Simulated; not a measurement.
# S, all-electron reference calculation

Cell: elemental S built from a simple cubic lattice (four-atom cell) and then distorted, expanded.

PBE, LAPW, all electrons, scalar-relativistic, point nucleus. Occupations are Fermi–Dirac at 0.15 eV on a coarse k-mesh, 1×3×3 Γ-centred; the results hold for that mesh. For a metal, stress, forces and moments on so few k-points can be far from the converged ones. The run is spin-unpolarised.

Lattice vectors (Å):
```
-5.0840 -0.1177  5.5962
 0.1688  2.8105  2.9081
-2.5336  2.6921 -0.0505
```

```csv
atom,x,y,z (fractional)
S1,0.5456,0.8311,0.3532
S2,0.7965,0.3444,0.8366
S3,0.0385,0.9106,0.3038
S4,0.3171,0.3585,0.8301
```

(1) What forces and pressure does this calculation give?

(2) Now r2SCAN by all-electron PAW datasets generated for the cell without frozen cores, scalar-relativistic, point nucleus at the same geometry. How do the results move?

(3) What does LDA (PW92) by all-electron full-potential LAPW, scalar-relativistic, point nucleus give for this geometry?

Results:

(1) 
```tsv
atom	Fx (eV/Å)	Fy (eV/Å)	Fz (eV/Å)
S1	-0.095	-0.260	-0.270
S2	-0.224	-0.050	-0.134
S3	0.048	-0.031	0.329
S4	0.270	0.340	0.075
```

Stress xx yy zz yz xz xy in GPa, positive in compression: -13.93 -8.32 -10.78 -0.53 -2.44 -1.65.

```json
{
  "All-electron E − TS, for this scheme": "-43448.119 eV",
  "Pressure": "-11.01 GPa",
  "Largest force": "0.441 eV/Å"
}
```

(2) Compared with PBE, the pressure drops by 1.38 GPa to -12.39 GPa, and the forces move by 0.060 eV/Å (r.m.s. over the atoms).

```json
{"atom": "S1", "Fx (eV/Å)": "-0.105", "Fy (eV/Å)": "-0.305", "Fz (eV/Å)": "-0.344"}
{"atom": "S2", "Fx (eV/Å)": "-0.250", "Fy (eV/Å)": "-0.060", "Fz (eV/Å)": "-0.144"}
{"atom": "S3", "Fx (eV/Å)": "0.072", "Fy (eV/Å)": "-0.010", "Fz (eV/Å)": "0.364"}
{"atom": "S4", "Fx (eV/Å)": "0.283", "Fy (eV/Å)": "0.375", "Fz (eV/Å)": "0.125"}
```

(3) Beside PBE, the pressure falls by 4.51 GPa to -15.52 GPa, and the forces move by 0.028 eV/Å (r.m.s. over the atoms).

Forces in eV/Å:
```
S1   -0.111 -0.248 -0.237
S2   -0.198 -0.038 -0.142
S3    0.042 -0.038  0.324
S4    0.268  0.324  0.055
```
